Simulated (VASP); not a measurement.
# Ta3N4 (a cell with a defect) in VASP: relaxation of cell and atoms with PBE

Aim: the relaxation of cell and atoms of Ta3N4 (a cell with a defect) with PBE.

Everything below comes from runs of VASP 6.6.1. Logs are shortened: lines on timing, memory, paths and dates and some standing lists are left out, and cuts for length are marked.

### Step 1. The crystal as given

The cell holds a defect, 7 atoms: a = 4.400 Å, b = 4.400 Å, c = 4.400 Å, α = 90.00°, β = 90.00°, γ = 90.00°.

The cell was built by a generator and needn't be a form met in nature.

### Step 2. Relaxation of cell and atoms, PBE

INCAR

```
ALGO = Normal
EDIFF = 1E-7
EDIFFG = -0.01
ENCUT = 600
GGA = PE
IBRION = 2
ISIF = 3
ISMEAR = 1
KPAR = 4
LASPH = True
LCHARG = False
LREAL = False
LWAVE = False
NELM = 60
NSW = 40
PREC = Accurate
SIGMA = 0.2
```

KPOINTS

```
k-points
0
Gamma
  10 10 10
```

POSCAR

```
Ta3N4
1.0
    4.4000000000      0.0000000000      0.0000000000
    0.0000000000      4.4000000000      0.0000000000
    0.0000000000      0.0000000000      4.4000000000
Ta N
3 4
Direct
    0.0000000000      0.5000000000      0.5000000000
    0.5000000000      0.0000000000      0.5000000000
    0.5000000000      0.5000000000      0.0000000000
    0.5000000000      0.5000000000      0.5000000000
    0.5000000000      0.0000000000      0.0000000000
    0.0000000000      0.5000000000      0.0000000000
    0.0000000000      0.0000000000      0.5000000000
```

Potentials or basis: VASP PAW PBE potentials, release 64 (Ta_pv, N).

Launch:

```console
cat potpaw_PBE.64/Ta_pv/POTCAR potpaw_PBE.64/N/POTCAR > POTCAR
mpirun -np 4 vasp_std > vasp.out
```

OUTCAR:

```text
EDIFF = 1E-7
   EDIFFG = -0.01
   ENCUT = 600
   GGA = PE
   IBRION = 2
   ISIF = 3
   ISMEAR = 1
   LASPH = True
   LREAL = False
   NELM = 60
   NSW = 40
   PREC = Accurate

 ion  position               nearest neighbor table
   1  0.000  0.500  0.500-   4 2.20   6 2.20   7 2.20   6 2.20   7 2.20   4 2.20   3 3.11   2 3.11
                             2 3.11   2 3.11   3 3.11   3 3.11   3 3.11   2 3.11
   2  0.500  0.000  0.500-   4 2.20   5 2.20   7 2.20   5 2.20   4 2.20   7 2.20   3 3.11   1 3.11
                             3 3.11   1 3.11   3 3.11   1 3.11   3 3.11   1 3.11
   3  0.500  0.500  0.000-   4 2.20   5 2.20   6 2.20   4 2.20   5 2.20   6 2.20   2 3.11   2 3.11
                             2 3.11   1 3.11   2 3.11   1 3.11   1 3.11   1 3.11
   4  0.500  0.500  0.500-   1 2.20   2 2.20   3 2.20   3 2.20   2 2.20   1 2.20
   5  0.500  0.000  0.000-   2 2.20   3 2.20   2 2.20   3 2.20
   6  0.000  0.500  0.000-   1 2.20   3 2.20   1 2.20   3 2.20
   7  0.000  0.000  0.500-   1 2.20   2 2.20   1 2.20   2 2.20

  LATTYP: Found a simple cubic cell.
 ALAT       =     4.4000000000

  Lattice vectors:

 A1 = (   4.4000000000,   0.0000000000,   0.0000000000)
 A2 = (   0.0000000000,   4.4000000000,   0.0000000000)
 A3 = (   0.0000000000,   0.0000000000,   4.4000000000)

Analysis of symmetry for initial positions (statically):
=====================================================================
 Subroutine PRICEL returns:
 Original cell was already a primitive cell.

 Routine SETGRP: Setting up the symmetry group for a
 simple cubic supercell.

 Subroutine GETGRP returns: Found 48 space group operations
 (whereof 48 operations were pure point group operations)
 out of a pool of 48 trial point group operations.

The static configuration has the point symmetry O_h .

Analysis of symmetry for dynamics (positions and initial velocities):
=====================================================================
 Subroutine PRICEL returns:
 Original cell was already a primitive cell.

 Routine SETGRP: Setting up the symmetry group for a
 simple cubic supercell.

 Subroutine GETGRP returns: Found 48 space group operations
 (whereof 48 operations were pure point group operations)
 out of a pool of 48 trial point group operations.

The dynamic configuration has the point symmetry O_h .

 Subroutine INISYM returns: Found 48 space group operations
 (whereof 48 operations are pure point group operations),
 and found     1 'primitive' translations

----------------------------------------------------------------------------------------

                                     Primitive cell

  volume of cell :      85.1840

  direct lattice vectors                    reciprocal lattice vectors
     4.400000000  0.000000000  0.000000000     0.227272727  0.000000000  0.000000000
     0.000000000  4.400000000  0.000000000     0.000000000  0.227272727  0.000000000
     0.000000000  0.000000000  4.400000000     0.000000000  0.000000000  0.227272727

  length of vectors
     4.400000000  4.400000000  4.400000000     0.227272727  0.227272727  0.227272727

  position of ions in fractional coordinates (direct lattice)
     0.000000000  0.500000000  0.500000000
     0.500000000  0.000000000  0.500000000
     0.500000000  0.500000000  0.000000000
     0.500000000  0.500000000  0.500000000
     0.500000000  0.000000000  0.000000000
     0.000000000  0.500000000  0.000000000
     0.000000000  0.000000000  0.500000000

  ion indices of the primitive-cell ions
   primitive index   ion index
                 1           1
                 2           2
                 3           3
                 4           4
                 5           5
                 6           6
                 7           7

----------------------------------------------------------------------------------------

 KPOINTS: k-points

Automatic generation of k-mesh.
 Grid dimensions read from file:
 generate k-points for:   10   10   10

 Generating k-lattice:

  Cartesian coordinates                     Fractional coordinates (reciprocal lattice)
     0.022727273  0.000000000  0.000000000     0.100000000  0.000000000  0.000000000
     0.000000000  0.022727273  0.000000000     0.000000000  0.100000000  0.000000000
     0.000000000  0.000000000  0.022727273     0.000000000  0.000000000  0.100000000

  Length of vectors
     0.022727273  0.022727273  0.022727273

  Shift w.r.t. Gamma in fractional coordinates (k-lattice)
     0.000000000  0.000000000  0.000000000

 Subroutine IBZKPT returns following result:
 ===========================================

 Found     56 irreducible k-points:

 Following reciprocal coordinates:
            Coordinates               Weight
  0.000000  0.000000  0.000000      1.000000
  0.100000  0.000000  0.000000      6.000000
  0.200000  0.000000  0.000000      6.000000
  0.300000  0.000000  0.000000      6.000000
  0.400000  0.000000  0.000000      6.000000
  0.500000  0.000000  0.000000      3.000000
[... 16 lines left out ...]
  0.200000  0.100000  0.100000     24.000000
  0.300000  0.100000  0.100000     24.000000
 [... further k-points ...]
   k-points           NKPTS =     56   k-points in BZ     NKDIM =     56   number of bands    NBANDS=     31
   number of dos      NEDOS =    301   number of ions     NIONS =      7
   total plane-waves  NPLWV =  46656
   dimension x,y,z NGX =    36 NGY =   36 NGZ =   36
   dimension x,y,z NGXF=    72 NGYF=   72 NGZF=   72
   ions per type =               3   4
   NGX,Y,Z   is equivalent  to a cutoff of  13.60, 13.60, 13.60 a.u.
   NGXF,Y,Z  is equivalent  to a cutoff of  27.20, 27.20, 27.20 a.u.
 SYSTEM =  unknown system
   PREC   = accura    normal or accurate (medium, high low for compatibility)
   ISTART =      0    job   : 0-new  1-cont  2-samecut
   ICHARG =      2    charge: 1-file 2-atom 10-const
   ISPIN  =      1    spin polarized calculation?
   LNONCOLLINEAR =      F non collinear calculations
   LSORBIT =      F    spin-orbit coupling
   LASPH  =      T    aspherical Exc in radial PAW
   ENCUT  =  600.0 eV  44.10 Ry    6.64 a.u.   8.79  8.79  8.79*2*pi/ulx,y,z
   NELM   =     60;   NELMIN=  2; NELMDL= -5     # of ELM steps
   EDIFF  = 0.1E-06   stopping-criterion for ELM
   LREAL  =      F    real-space projection
   EDIFFG = -.1E-01   stopping-criterion for IOM
   NSW    =     40    number of steps for IOM
   IBRION =      2    ionic relax: 0-MD 1-quasi-New 2-CG
   NFREE  =      1    steps in history (QN), initial steepest desc. (CG)
   ISIF   =      3    stress and relaxation
   ISYM   =      2    0-nonsym 1-usesym 2-fastsym
   POTIM  = 0.5000    time-step for ionic-motion
   TEBEG  =    0.0;   TEEND  =   0.0 temperature during run
   PSTRESS=    0.0 pullay stress
   NELECT =      53.0000    total number of electrons
   NUPDOWN=      -1.0000    fix difference up-down
   EMIN   =  10.00;   EMAX   =-10.00  energy-range for DOS
   EFERMI =   0.00;   METHOD = LEGACY
   ISMEAR =     1;   SIGMA  =   0.20  broadening in eV -4-tet -1-fermi 0-gaus
   EFERMI_NEDOS =   21; number of points for ismear=-14 and -15
   IALGO  =     38    algorithm
   IMIX   =      4    mixing-type and parameters
     AMIX     =   0.40;   BMIX     =  1.00
     AMIX_MAG =   1.60;   BMIX_MAG =  1.00
  volume/ion in A,a.u.               =      12.17        82.12
  Fermi-wavevector in a.u.,A,eV,Ry     =   1.397593  2.641068 26.575807  1.953267
  Thomas-Fermi vector in A             =   2.520834
   LORBIT       =      0    0 simple, 1 ext, 2 COOP (PROOUT), +10 PAW based schemes
   GGA     = PE    functional components
   LHFCALC =     F    Hartree Fock is set to
   AEXX    =    0.0000 exact exchange contribution
   IVDW    =     0    specifies the selected vdW correction
   LEPSILON=     F    determine dielectric tensor
   LRPA    =     F    only Hartree local field effects (RPA)
 conjugate gradient relaxation of ions
 non-spin polarized calculation
 Methfessel and Paxton  Order N= 1 SIGMA  =   0.20
  energy-cutoff  :      600.00
  volume of cell :       85.18
 maximum number of plane-waves:      2897
 NGX is ok and might be reduce to    36
   NGX = 17   NGY = 17   NGZ = 17

--------------------------------------- Ionic step        1  -------------------------------------------

 number of electron      53.0000010 magnetization

 Free energy of the ion-electron system (eV)
  ---------------------------------------------------
  ext. energy  EPLUGINS =         0.00000000
  ---------------------------------------------------
  free energy    TOTEN  =       -75.27976200 eV

  energy without entropy =      -75.27022175  energy(sigma->0) =      -75.27658191

------------------------ aborting loop because EDIFF is reached ----------------------------------------

  FORCE on cell =-STRESS in cart. coord.  units (eV):
  Direction    XX          YY          ZZ          XY          YZ          ZX
  --------------------------------------------------------------------------------------
  -------------------------------------------------------------------------------------
  Total      -10.0661348    -10.0661348    -10.0661348      0.0000000      0.0000000     -0.0000000
  in kB     -189.3281959   -189.3281959   -189.3281959      0.0000000      0.0000000     -0.0000000
  external PRESSURE =    -189.3281959 kB  Pullay stress =       0.0000000 kB
[... 231 lines left out ...]
  energy  without entropy=      -75.6325251589  energy(sigma->0) =      -75.63878651

--------------------------------------- Ionic step        7  -------------------------------------------

 number of electron      52.9999983 magnetization

 Free energy of the ion-electron system (eV)
  ---------------------------------------------------
  ext. energy  EPLUGINS =         0.00000000
  ---------------------------------------------------
  free energy    TOTEN  =       -75.64207173 eV

  energy without entropy =      -75.63268450  energy(sigma->0) =      -75.63894265

 E-fermi :   7.0931     XC(G=0): -12.4681

 val. band max:        7.0828189677   @ k =   0.4000   0.3000   0.3000
 cond. band min:       7.0988424352   @ k =   0.3000   0.3000   0.3000
 fundamental gap:      0.0160234675
 Fermi energy:         7.0930655362

 k-point     1 :       0.0000    0.0000    0.0000
  band No.  band energies     occupation
      1     -29.2163      2.00000
      2     -29.2163      2.00000
      3     -29.2163      2.00000
      4     -28.6928      2.00000
      5     -28.6928      2.00000
      6     -28.6928      2.00000
[... 805 lines left out ...]
     30       9.1819     -0.00000
     31       9.2553     -0.00000

 [... further k-points ...]
[... 5 lines left out ...]
  --------------------------------------------------------------------------------------
  -------------------------------------------------------------------------------------
  Total        0.0037436      0.0037436      0.0037436      0.0000000      0.0000000     -0.0000000
  in kB        0.0755119      0.0755119      0.0755119      0.0000000      0.0000000     -0.0000000
  external PRESSURE =       0.0755119 kB  Pullay stress =       0.0000000 kB
[... 22 lines left out ...]
  FREE ENERGIE OF THE ION-ELECTRON SYSTEM (eV)
  ---------------------------------------------------
  free  energy   TOTEN  =       -75.6420717301 eV

  energy  without entropy=      -75.6326844972  energy(sigma->0) =      -75.63894265

 reached required accuracy - stopping structural energy minimisation
```

Wall time 2.4 min (4 MPI ranks of AMD EPYC 9R45 (Zen 5), shared host); peak memory 0.3 GiB.

What came out:

* Free energy: -75.6421 eV
* Relaxed volume: 11.35 Å³/atom
* Relaxed cell: a = 4.299 Å, b = 4.299 Å, c = 4.299 Å, α = 90.00°, β = 90.00°, γ = 90.00°
* Space group after relaxing (to 0.05 Å): Pm-3m (No. 221)
* Energy gained by relaxing: 51.8 meV/atom
* Ionic steps: 7
* Pressure after relaxing: 0.0 GPa
* Band gap on the k mesh: none (metal or under the smearing width)

Step by step:
| step | energy change (eV) | largest force (eV/Å) | pressure (GPa) | volume (Å³) |
| --- | --- | --- | --- | --- |
| 1 | 0.0000 | 0.0000 | -18.93 | 85.18 |
| 2 | 1.5120 | 0.0000 | 63.53 | 68.66 |
| 3 | -0.3613 | 0.0000 | -1.09 | 79.71 |
| 4 | -0.3623 | 0.0000 | -0.20 | 79.48 |
| 5 | -0.3623 | 0.0000 | 0.24 | 79.37 |
| 6 | -0.3622 | 0.0000 | -0.44 | 79.54 |
| 7 | -0.3623 | 0.0000 | 0.01 | 79.43 |

Final structure:
```xyz
7
Lattice="4.2986 0.0000 0.0000 0.0000 4.2986 0.0000 0.0000 0.0000 4.2986" Properties=species:S:1:pos:R:3 pbc="T T T"
Ta    0.0000    2.1493    2.1493
Ta    2.1493    0.0000    2.1493
Ta    2.1493    2.1493    4.2986
N     2.1493    2.1493    2.1493
N     2.1493    0.0000    4.2986
N     0.0000    2.1493    4.2986
N     0.0000    0.0000    2.1493
```
